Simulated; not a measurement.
Method: DFT PBE, scalar-relativistic, plane waves, PAW. All cells share a 420 eV cutoff and Γ-centred k meshes spaced at most about 0.3 Å⁻¹ (about 0.25 or finer for metals, 2π included). No spin polarisation.

All energies are static (0 K, no zero-point motion).

Question: Order these relaxed structures of SiSn4 by energy, lowest first, with the energy over the lowest of them.
A.

```
CELL_PARAMETERS angstrom
0.00000 4.34137 4.34137
4.34137 0.00000 4.34137
4.34137 4.34137 0.00000
ATOMIC_POSITIONS crystal
Si 0.25000 0.25000 0.25000
Sn 0.37487 0.87504 0.87504
Sn 0.87504 0.37487 0.87504
Sn 0.87504 0.87504 0.37487
Sn 0.87504 0.87504 0.87504
```

B.

```
CELL_PARAMETERS angstrom
1.68376 0.97212 13.21063
-1.68376 0.97212 13.21063
0.00000 -1.94424 13.21063
ATOMIC_POSITIONS crystal
Si 0.50000 0.50000 0.50000
Sn 0.11019 0.11019 0.11019
Sn 0.88981 0.88981 0.88981
Sn 0.29824 0.29824 0.29824
Sn 0.70176 0.70176 0.70176
```

C.

```
CELL_PARAMETERS angstrom
3.12004 1.80136 5.06036
-3.12004 1.80136 5.06036
0.00000 -3.60272 5.06036
ATOMIC_POSITIONS crystal
Si 0.50000 0.50000 0.50000
Sn 0.00000 0.00000 0.50000
Sn 0.50000 0.00000 0.00000
Sn 0.00000 0.50000 0.00000
Sn 0.00000 0.00000 0.00000
```

Answer: B (0 meV/atom), C (324 meV/atom), A (355 meV/atom). Forms: B R-3m; C R-3m; A F-43m. Counting Sn atoms around Si (those within 1.25 times the shortest such distance or 1.15 times the sum of covalent radii; the shortest distance is added where it is long for a bond): B has Si 6 from 3.0 Å; C has Si 6 from 3.1 Å; A has Si 12 from 3.6 Å. All come from invented guesses. The lowest form computed isn't among them: it has space group I4/mmm (No. 139), 26.2 Å³/atom and lies 65 meV/atom below the best shown. Even the lowest of the cells shown lies +0.25 eV/atom against the elements.

Cells relaxed within their symmetry can be saddle points. Some structure types and database cells were kept out of the candidates from the start, so a known form may be missing.
